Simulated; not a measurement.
## Property card for P

Computed with DFT PBE, scalar-relativistic, plane waves, PAW.

Settings: cutoff 420 eV, Γ-centred mesh 22×22×22 on the computed 1-atom cell, Gaussian smearing of 0.10 eV; no spin polarisation.

The structure is relaxed at this level of theory with its symmetry kept, and needn't be the ground state of this composition.

Space group Pm-3m (No. 221), cubic, a = 2.444 Å. P is surrounded by 6 P at 2.44 Å.

| Item | Value |
| --- | --- |
| Volume per atom | 98.5 bohr³ |
| Energy over the standard state (uncorrected) | +0.089 eV/atom |
| Kohn–Sham band gap | none (metal) |
| Density of states at the Fermi level | 0.3 states/eV per cell |
| Orbital (Löwdin) character within 0.5 eV of the Fermi level | P 3p 79 %, P 3s 14 %, unprojected 6 % |
| Bulk modulus | 111 GPa |
| Its pressure derivative | 5.1 |
| Bader charge by site (e) | P (1 in the cell) 0.00 |

The cell was found from a structure generator's guess, not taken from experiment. Löwdin shares on free-atom orbitals overweight diffuse shells.

Wall times, where recorded: PBE cell relaxation, 6.6 s; PBE single point, 8.8 s. They ran on one thread of Arm Neoverse V2. This isn't a like-for-like benchmark. The hosts were shared with other jobs. The program was a development build.
